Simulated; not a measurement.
Y2CF2 (MXene monolayer) at its r2SCAN geometry, run at 3 levels of theory. No spin polarisation and no zero-point or thermal motion; the cell was built from a prototype and may be hypothetical.

The LDA input:
```yaml
crystal:
  lattice:
    - [3.5654477584, 0.0, 0.0]
    - [-1.7827238792, 3.0877683347, 0.0]
    - [0.0, 0.0, 33.2]
  atoms:
    - { symbol: C, position: [0.0, 0.0, 0.3012048193] }
    - { symbol: "Y", position: [0.3333333333, 0.6666666667, 0.3424981064] }
    - { symbol: "Y", position: [0.6666666667, 0.3333333333, 0.2599115321] }
    - { symbol: F, position: [0.6666666667, 0.3333333333, 0.3772889538] }
    - { symbol: F, position: [0.3333333333, 0.6666666667, 0.2251206847] }
  periodic: [true, true, false]
kpoints:
  mp_grid: { grid: [12, 12, 1] }
  band_path:
    path:
      - [0.0, 0.0, 0.0]
      - [0.5, 0.0, 0.0]
      - [0.3333333333, 0.3333333333, 0.0]
      - [0.0, 0.5, 0.0]
    npoints: 1
hamiltonian:
  xc: lda
scf:
  occupations: { method: fixed }
  n_extra_bands: 5
output:
  forces: true
  stress: true
  eigenvalues: true
  write_density: true
  write_potential: true
  elf: true
  volumetric_format: npy
```

Main results, then, where recorded, the levels near the gap in eV from the Fermi energy (columns number the bands from 0), one row a point of the path (Γ, M, K, M):
```
Crystal: 5 atoms, lattice volume = 365.508 Å³
Symmetry: 12 space group operations
Space group: P-3m1 (ITA 164)
```
```
Basis set: ecut = 420 eV, 7053 PW (Γ)
Bands: 25, of which v1, the nominal top of the filled ones, is band 20 counted from 1 (19 counted from 0)
k-points: 19 of 144
Free energy (F): -9328.056446 eV
Fermi energy:    -4.490484 eV
--- Forces (eV/Å), atoms counted from 1 ---
  atom   1  C       0.00000      0.00000      0.00000
  atom   2  Y       0.00000      0.00000    -0.04341
  atom   3  Y       0.00000      0.00000      0.04341
  atom   4  F       0.00000      0.00000    -0.40729
  atom   5  F       0.00000      0.00000      0.40729
--- 2D stress c σ (N/m, compression-positive) ---
       -4.566026       0.000000       0.000000
        0.000000      -4.566026       0.000000
        0.000000       0.000000       0.000000
  P = ½ c Tr σ = -4.5660 N/m
```
```tsv
band_17	band_18	band_19	band_20	band_21	band_22
-1.506	0.000	0.000	2.727	2.908	3.067
-1.589	-0.612	-0.172	1.051	4.167	4.670
-1.236	-1.236	-0.618	2.852	3.884	3.884
-1.589	-0.612	-0.172	1.051	4.167	4.670
```

LDA gives an indirect gap of 1.05 eV, from Γ to M; the least direct gap is 1.22 eV at M.

Question: Another run on the same cell gave
```
Basis set: ecut = 500 eV, 9385 PW (Γ)
Bands: 25, of which v1, the nominal top of the filled ones, is band 20 counted from 1 (19 counted from 0)
k-points: 7 of 36
hybrid outer 1: dexx = +1.160e-3 eV, tail = 4.09e-7 eV
hybrid outer 2: dexx = +4.659e-9 eV, tail = 1.09e-9 eV, Δε = 3.79e-4 eV, ΔF = 2.61e-4 eV/Å
Free energy (F): -9597.254947 eV
Fermi energy:    -4.448982 eV
--- Forces (eV/Å), atoms counted from 1 ---
  atom   1  C       0.00000      0.00000      0.00000
  atom   2  Y       0.00000      0.00000    -0.04941
  atom   3  Y       0.00000      0.00000      0.04941
  atom   4  F       0.00000      0.00000    -0.03205
  atom   5  F       0.00000      0.00000      0.03205
--- 2D stress c σ (N/m, compression-positive) ---
       -0.223951       0.000000       0.000000
        0.000000      -0.223951       0.000000
        0.000000       0.000000       0.000000
  P = ½ c Tr σ = -0.2240 N/m
```
```tsv
band_17	band_18	band_19	band_20	band_21	band_22
-1.591	0.000	0.000	3.657	3.809	4.141
-1.720	-0.709	-0.198	1.968	5.330	5.786
-1.317	-1.317	-0.707	3.897	4.991	4.991
-1.720	-0.709	-0.198	1.968	5.330	5.786
```
Which level of theory and mesh gave it?

Answer: It is r2SCANh, judged by the exchange loop and the size of the gap (a near hybrid could fit too), on 6×6×1; the blocks that differ from the first input, but for the band path:
```yaml
kpoints:
  mp_grid: { grid: [6, 6, 1] }
hamiltonian:
  xc: r2scanh
```
With r2SCANh the valence top lies at Γ and the conduction bottom at M, 1.97 eV higher; the smallest vertical gap, at M, is 2.17 eV. The mean stress, -0.2 N/m, is small, and the program warns that its thresholds are loose for a hybrid's stress.

Question: In the first input these blocks are replaced (the band path and keys that only write files left aside):
```yaml
kpoints:
  mp_grid: { grid: [6, 6, 1] }
hamiltonian:
  xc: hse06
```
What comes out?

Answer:
```
Basis set: ecut = 420 eV, 7053 PW (Γ)
Bands: 25, of which v1, the nominal top of the filled ones, is band 20 counted from 1 (19 counted from 0)
k-points: 7 of 36
Exchange kernel: α = 0.2500, screened, ω = 0.2079 Å⁻¹, Wigner–Seitz truncation, v(0) = 1046.2250 eV·Å³, q-mesh 6×6×1
hybrid outer 1: dexx = +2.042e-2 eV, tail = 2.55e-5 eV
hybrid outer 2: dexx = +9.973e-7 eV, tail = 1.91e-8 eV, Δε = 3.18e-3 eV, ΔF = 1.82e-2 eV/Å
hybrid outer 3: dexx = +4.087e-10 eV, tail = 2.82e-10 eV, Δε = 6.24e-5 eV, ΔF = 2.97e-4 eV/Å
Free energy (F): -9576.277254 eV
Fermi energy:    -4.486586 eV
--- Forces (eV/Å), atoms counted from 1 ---
  atom   1  C       0.00000      0.00000      0.00000
  atom   2  Y       0.00000      0.00000    -0.16696
  atom   3  Y       0.00000      0.00000      0.16696
  atom   4  F       0.00000      0.00000    -0.00140
  atom   5  F       0.00000      0.00000      0.00140
--- 2D stress c σ (N/m, compression-positive) ---
       -0.310728       0.000000       0.000000
        0.000000      -0.310728       0.000000
        0.000000       0.000000       0.000000
  P = ½ c Tr σ = -0.3107 N/m
```
```tsv
band_17	band_18	band_19	band_20	band_21	band_22
-1.697	0.000	0.000	3.423	3.584	4.158
-1.868	-0.769	-0.224	1.915	5.351	5.779
-1.429	-1.429	-0.764	3.930	5.002	5.002
-1.868	-0.769	-0.224	1.915	5.351	5.779
```
The HSE06 gap is indirect, 1.92 eV (Γ to M), below the direct gap of 2.14 eV at M. The mean stress, -0.3 N/m, is small, and the program warns that its thresholds are loose for a hybrid's stress.

The hybrids run on coarser meshes, which limits their stresses and small splittings of levels.

Totals of different functionals can't be compared.

For some runs the program warns that the potential is rough where the density is thin, which bears on empty states near the vacuum.

Run times: 6 timed runs behind this (inputs of 5 atoms) took 4.2 s to 6 min of wall time each (median 32 s), on 4 threads of Arm Neoverse V2. Among them: LDA single point, 4.2 s; r2SCAN relaxation, 39 s; HSE06 single point, 2 min; r2SCANh single point, 6 min. Launch command: `dft run input.yaml --threads 4 --pin off --max-ram 5529MiB --backend cpu --events-out ev --progress --plain --runs-dir out`. Each time covers all that its run computed. The hosts were shared with other jobs. The program was a development build.
